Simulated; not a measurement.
# AgSbSe2: a single-point run

Aim: a sound single-point run of AgSbSe2. The structure is shown as the input types it. The cell is built on a prototype (ordering on rocksalt) and needn't be the phase found in nature.

Computed with an electronic-structure code (density functional or hybrid calculation with the settings of its input, plane waves (as first typed), unless a step's input says otherwise).

2 further runs of the same task are left out: 2 that didn't finish.

## (1) The starting structure

It takes space group R-3m (No. 166, trigonal). The conventional cell has a = 4.104 Å, b = 4.104 Å, c = 19.639 Å, α = 90.00°, β = 90.00°, γ = 120.00°. Ag (site symmetry -3m) has 6 Se at 2.86 Å as nearest neighbours. Sb (site symmetry -3m) has 6 Se at 2.90 Å as nearest neighbours. Se (site symmetry 3m) has 3 Ag at 2.86 Å and 3 Sb at 2.90 Å as nearest neighbours.

As a file:

```
CELL_PARAMETERS angstrom
2.05188 1.18465 6.54639
-2.05188 1.18465 6.54639
0.00000 -2.36930 6.54639
ATOMIC_POSITIONS crystal
Ag 0.00000 0.00000 0.00000
Sb 0.50000 0.50000 0.50000
Se 0.25174 0.25174 0.25174
Se 0.74826 0.74826 0.74826
```

## (2) Input and run

input.yaml reads:

```yaml
crystal:
  lattice:
    - [2.0518757431, 1.1846510126, 6.546389295]
    - [-2.0518757431, 1.1846510126, 6.546389295]
    - [0.0, -2.3693020253, 6.546389295]
  atoms:
    - { symbol: Ag, position: [1.0, 0.0, 0.0] }
    - { symbol: Sb, position: [0.5, 0.5, 0.5] }
    - { symbol: Se, position: [0.2517421512, 0.2517421512, 0.2517421512] }
    - { symbol: Se, position: [0.7482578488, 0.7482578488, 0.7482578488] }
kpoints:
  mp_grid: { grid: [6, 6, 6] }
hamiltonian:
  xc: r2scan
scf:
  occupations: { method: fermi_dirac, width: 0.02 }
  n_extra_bands: 5
  max_iter: 99
output:
  forces: true
  stress: true
  eigenvalues: true
basis:
  ecutwfc: 160
```

Command:

```sh
> dft run input.yaml --threads 4 --pin off --max-ram 3686MiB --backend cpu --events-out ev --progress --plain --runs-dir out
```

What happens when this is run?

The run converged and reported no error, with warnings (cutoff below recommended). Its log warns: «basis.ecutwfc = 160 eV is below the records' recommended 500 eV ...»

The suspect setting: basis.ecutwfc is 160. With so few plane waves the basis is incomplete by a wide margin. The potentials' recommended cutoff is 500 eV.

The test: delete basis.ecutwfc (the default then holds).

Of two timed runs behind this (inputs of 4 atoms), the shorter took 2.1 s of wall time and the longer 5.7 s, on 4 threads (processor not recorded). For example: r2SCAN single point, 5.7 s. The program was a development build.
